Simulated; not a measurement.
**AcN (zincblende structure)**

Method: r²SCAN, scalar-relativistic; no spin polarisation; PAW, 600 eV, Γ-centred 10×10×10 mesh, 0.05 eV Gaussian smearing; PAW files: the program's generated set soft_2.

```xyz
2
Lattice="0.0000 2.9167 2.9167 2.9167 0.0000 2.9167 2.9167 2.9167 0.0000" Properties=species:S:1:pos:R:3 pbc="T T T"
Ac    0.0000    0.0000    0.0000
N     1.4583    1.4583    1.4583
```

This is a trial structure made by placing the elements on a prototype's sites, so it needn't be the stable form.

The cell above was scaled in volume, its shape and atoms being fixed by the lattice's symmetry. Energies are counted from the cell above.

Cell and atoms are those of this level's equilibrium.

```csv
V (Å³/atom),ΔE (meV/atom),P (GPa),gap on the mesh (eV)
23.82,9.6,3.3,0.52
24.32,2.1,1.5,0.52
24.81,0.0,-0.1,0.52
25.31,2.7,-1.6,0.51
25.81,9.8,-3.0,0.51
26.55,27.8,-4.8,0.50
```

(1) What do the points give for the equilibrium volume, the bulk modulus and its pressure derivative (third-order Birch–Murnaghan)?

Answer:

(1) V0 = 24.78 Å³/atom, B0 = 78 GPa, B0′ = 3.6.

B0·V0 = 78.2 GPa × 24.78 Å³ = 12.09 eV/atom sets the scale: near the minimum ΔE ≈ ½ B0 V0 x², with x = V/V0 − 1, and a pressure of 0.8 GPa squeezes the volume by about 1 %. At the ends of the curve: x = −3.9 % predicts 9.0 meV/atom and the run gives 9.6; x = +7.2 % predicts 31.0 meV/atom and the run gives 27.8. The lopsidedness is anharmonic: atoms resist being pushed together more than being pulled apart.

Kohn–Sham gaps of semilocal functionals lie under measured ones, often by a third or more. For elements this heavy, spin–orbit coupling would shift levels and gaps; it isn't included here.

Timing: 6 of the runs behind this (r2SCAN single point; inputs of 2 atoms) needed 3.7 to 17 s of wall time each (median 3.9 s), on 2 threads (processor not recorded). The program was a development build.
